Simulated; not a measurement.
Theory: DFT PBE, scalar-relativistic, plane waves, PAW. All cells share a 420 eV cutoff and Γ-centred k meshes spaced at most about 0.3 Å⁻¹ (about 0.25 or finer for metals, 2π included). No spin polarisation.

Each guess is relaxed in cell and atoms at zero pressure, on a coarse mesh first where it starts far from rest and then on a converged one. The steps can't lower the symmetry of the start, but it can rise. Energies are static (0 K, no zero-point motion).

Two unrelaxed guesses for MgGaC4N4:

Guess 1.

```yaml
crystal:
  lattice:
    - [5.92939, 0.00000, 0.00000]
    - [0.00000, 5.92939, 0.00000]
    - [0.00000, 0.00000, 5.92939]
  atoms:
    - { symbol: Mg, position: [0.00000, 0.00000, 0.00000] }
    - { symbol: Ga, position: [0.50000, 0.50000, 0.50000] }
    - { symbol: C, position: [0.19279, 0.19279, 0.19279] }
    - { symbol: C, position: [0.19279, 0.80721, 0.80721] }
    - { symbol: C, position: [0.80721, 0.19279, 0.80721] }
    - { symbol: C, position: [0.80721, 0.80721, 0.19279] }
    - { symbol: N, position: [0.30672, 0.30672, 0.30672] }
    - { symbol: N, position: [0.30672, 0.69328, 0.69328] }
    - { symbol: N, position: [0.69328, 0.30672, 0.69328] }
    - { symbol: N, position: [0.69328, 0.69328, 0.30672] }
```

Guess 2.

```yaml
crystal:
  lattice:
    - [5.93632, 0.00000, 0.00000]
    - [0.00000, 5.93632, 0.00000]
    - [0.00000, 0.00000, 5.93632]
  atoms:
    - { symbol: Mg, position: [0.50000, 0.50000, 0.50000] }
    - { symbol: Ga, position: [0.00000, 0.00000, 0.00000] }
    - { symbol: C, position: [0.18440, 0.18440, 0.18440] }
    - { symbol: C, position: [0.18440, 0.81560, 0.81560] }
    - { symbol: C, position: [0.81560, 0.18440, 0.81560] }
    - { symbol: C, position: [0.81560, 0.81560, 0.18440] }
    - { symbol: N, position: [0.29819, 0.29819, 0.29819] }
    - { symbol: N, position: [0.29819, 0.70181, 0.70181] }
    - { symbol: N, position: [0.70181, 0.29819, 0.70181] }
    - { symbol: N, position: [0.70181, 0.70181, 0.29819] }
```

Task: Which guess leads to the lower structure, and by how much?

Result: Guess 2 ends lower, by 144 meV/atom. Guess 1: P-43m at 20.8 Å³/atom → P-43m at 22.1 Å³/atom; Guess 2: P-43m at 20.9 Å³/atom → P-43m at 21.5 Å³/atom. The shortest distance is 1.18 Å (C–N) in the end of guess 1 and 1.17 Å (C–N) in the end of guess 2. End of guess 1. Conventional cell: a = 6.044 Å. Around Mg lie 4 C at 2.17 Å; Ga has 4 N at 1.89 Å; C has 1 N at 1.18 Å and 1 Mg at 2.17 Å; N has 1 C at 1.18 Å and 1 Ga at 1.89 Å. End of guess 2. Conventional cell: a = 5.987 Å. Mg has 4 N at 2.04 Å; Ga is surrounded by 4 C at 1.97 Å; around C lie 1 N at 1.17 Å and 1 Ga at 1.97 Å; around N lie 1 C at 1.17 Å and 1 Mg at 2.04 Å.

Ends held by symmetry can be saddle points. Even the lowest of the cells shown lies +0.23 eV/atom against the elements. In P-43m at 21.5 Å³/atom, P-43m at 22.1 Å³/atom an odd number of electrons in the primitive cell allows no gap without spin; a larger cell or a magnetic state could open one. Some structure types and database cells were kept out of the candidates from the start, so a known form may be missing.
